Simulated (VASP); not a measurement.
# Sn: equation of state in the RPA

Sn, Im-3m (no. 229), 1 atom in the cell. PBE, RPA total energies; PAW potentials Sn_d_GW (PBE set).

k mesh of the exchange step: 6 × 6 × 6; Volumes (share of the given one): 0.92, 0.96, 1, 1.04, 1.08.

## Input

INCAR.step1:
```
ALGO = Normal ; EDIFF = 1E-8
ENCUT = 300 ; GGA = PE
ISMEAR = 0 ; KPAR = 8
LASPH = T ; LCHARG = F
LREAL = F ; LWAVE = T
PREC = Accurate ; SIGMA = 0.1
```

INCAR.step2:
```
AEXX = 1.0 ; AGGAC = 0.0
ALDAC = 0.0 ; ALGO = Eigenval
EDIFF = 1E-8 ; ENCUT = 300
GGA = PE ; ISMEAR = 0
KPAR = 8 ; LASPH = T
LCHARG = F ; LHFCALC = T
LREAL = F ; LWAVE = F
NELM = 1 ; PREC = Accurate
PRECFOCK = Fast ; SIGMA = 0.1
```

INCAR.step3:
```
ALGO = ACFDT ; EDIFF = 1E-8
ENCUT = 300 ; ESF_SPLINES = T
GGA = PE ; ISMEAR = 0
LASPH = T ; LCHARG = F
LREAL = F ; LWAVE = F
NOMEGA = 16 ; PREC = Accurate
PRECFOCK = Fast ; SIGMA = 0.1
```

KPOINTS:
```
k-points
0
Gamma
  6 6 6
```

POSCAR.step1:
```
Sn
1.0
   -1.8427171889      1.8427171889      1.8427171889
    1.8427171889     -1.8427171889      1.8427171889
    1.8427171889      1.8427171889     -1.8427171889
Sn
1
Direct
    0.0000000000      0.0000000000      0.0000000000
```

POSCAR.step4:
```
Sn
1.0
   -1.8690452773      1.8690452773      1.8690452773
    1.8690452773     -1.8690452773      1.8690452773
    1.8690452773      1.8690452773     -1.8690452773
Sn
1
Direct
    0.0000000000      0.0000000000      0.0000000000
```

POSCAR.step7:
```
Sn
1.0
   -1.8946518192      1.8946518192      1.8946518192
    1.8946518192     -1.8946518192      1.8946518192
    1.8946518192      1.8946518192     -1.8946518192
Sn
1
Direct
    0.0000000000      0.0000000000      0.0000000000
```

POSCAR.step10:
```
Sn
1.0
   -1.9195843076      1.9195843076      1.9195843076
    1.9195843076     -1.9195843076      1.9195843076
    1.9195843076      1.9195843076     -1.9195843076
Sn
1
Direct
    0.0000000000      0.0000000000      0.0000000000
```

POSCAR.step13:
```
Sn
1.0
   -1.9438854229      1.9438854229      1.9438854229
    1.9438854229     -1.9438854229      1.9438854229
    1.9438854229      1.9438854229     -1.9438854229
Sn
1
Direct
    0.0000000000      0.0000000000      0.0000000000
```

Commands (each step's output is kept before the next begins):
```
cat potpaw_PBE.64/Sn_d_GW/POTCAR > POTCAR
cp INCAR.step1 INCAR
cp POSCAR.step1 POSCAR
mpirun -np 8 vasp_std > vasp.out
cp INCAR.step2 INCAR
mpirun -np 8 vasp_std > vasp.out
rm WAVECAR CHG
cp INCAR.step3 INCAR
mpirun -np 8 vasp_std > vasp.out
rm WAVECAR CHG
cp INCAR.step1 INCAR
cp POSCAR.step4 POSCAR
mpirun -np 8 vasp_std > vasp.out
cp INCAR.step2 INCAR
mpirun -np 8 vasp_std > vasp.out
rm WAVECAR CHG
cp INCAR.step3 INCAR
mpirun -np 8 vasp_std > vasp.out
rm WAVECAR CHG
cp INCAR.step1 INCAR
cp POSCAR.step7 POSCAR
mpirun -np 8 vasp_std > vasp.out
cp INCAR.step2 INCAR
mpirun -np 8 vasp_std > vasp.out
rm WAVECAR CHG
cp INCAR.step3 INCAR
mpirun -np 8 vasp_std > vasp.out
rm WAVECAR CHG
cp INCAR.step1 INCAR
cp POSCAR.step10 POSCAR
mpirun -np 8 vasp_std > vasp.out
cp INCAR.step2 INCAR
mpirun -np 8 vasp_std > vasp.out
rm WAVECAR CHG
cp INCAR.step3 INCAR
mpirun -np 8 vasp_std > vasp.out
rm WAVECAR CHG
cp INCAR.step1 INCAR
cp POSCAR.step13 POSCAR
mpirun -np 8 vasp_std > vasp.out
cp INCAR.step2 INCAR
mpirun -np 8 vasp_std > vasp.out
rm WAVECAR CHG
cp INCAR.step3 INCAR
mpirun -np 8 vasp_std > vasp.out
```

## Result

- RPA volume at rest (Å³/atom): 26.03
- RPA bulk modulus (GPa): 65
- PBE volume at rest (Å³/atom): 27.56
- PBE bulk modulus (GPa): 51
- Exact exchange without correlation: volume at rest (Å³/atom): 29.00
- Exact exchange without correlation: bulk modulus (GPa): 51

Energy against volume (meV/atom, each curve from its lowest point):

| Volume (Å³/atom) | PBE | Exact exchange, no correlation | RPA total |
|---|---|---|---|
| 25.03 | 43.9 | 110.2 | 10.1 |
| 26.12 | 12.6 | 53.3 | 0 |
| 27.2 | 0 | 19.3 | 12.9 |
| 28.29 | 2.1 | 1.6 | 31.5 |
| 29.38 | 16.2 | 0 | 64.6 |

Limits: The RPA points scatter by 1.3 meV/atom about the fit, so its volume and modulus are rough.

VASP 6.6.1 took 1343 s on 8 cores (Intel Xeon Platinum 8259CL @ 2.50GHz (Skylake/Cascade Lake)), a shared host.
